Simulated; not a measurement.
The system is PtRh.

```
CELL_PARAMETERS angstrom
0.00000 2.58333 2.58333
2.58333 0.00000 2.58333
2.58333 2.58333 0.00000
ATOMIC_POSITIONS crystal
Rh 0.50000 0.50000 0.50000
Pt 0.00000 0.00000 0.00000
```

The cell was built by a generator and needn't be a form met in nature.

Base run:

- Program: an electronic-structure code
- Functional: PBEsol
- Potentials or basis: built-in PAW
- Cutoff: 420 eV (not typed: the program's choice for these potentials)
- k mesh: 9 × 9 × 9
- Occupations: fermi-dirac, width 0.05 eV
- Spin: no spin polarisation
- Hubbard terms: Pt d U = 2 eV, Rh d U = 2 eV

Its results: band gap on the k mesh none (metal or under the smearing width); pressure -8.0 GPa.

After a change of settings the same cell gave: band gap on the k mesh none (metal or under the smearing width); pressure -6.0 GPa. Which change was it?
A. hubbard terms from Pt d U = 2 eV, Rh d U = 2 eV to none; hubbard projectors from ortho-atomic (the default) to none
B. hubbard terms from Pt d U = 2 eV, Rh d U = 2 eV to Pt d U = 3 eV, Rh d U = 3 eV
C. hubbard terms from Pt d U = 2 eV, Rh d U = 2 eV to Pt d U = 4 eV, Rh d U = 4 eV

C.

Caveats: U without spin polarisation on a metal has little footing; the PAW data sets come from PBE, with cores solved anew for the run's functional, which leaves a small shift of forces and pressure; the U is typed as a test and isn't derived for this compound.

Runs at the PBE level aren't shown here.

Cost: 5 timed runs behind this (inputs of 2 atoms) took 2 to 3.3 s of wall time each (median 2.5 s), on 2 threads of Intel Xeon Platinum 8488C (Sapphire Rapids). Launch command: `dft run input.yaml --threads 2 --pin off --max-ram 5632MiB --backend cpu --events-out ev --progress --plain --runs-dir out`. The hosts were shared, so the times are rough. The program was a development build.
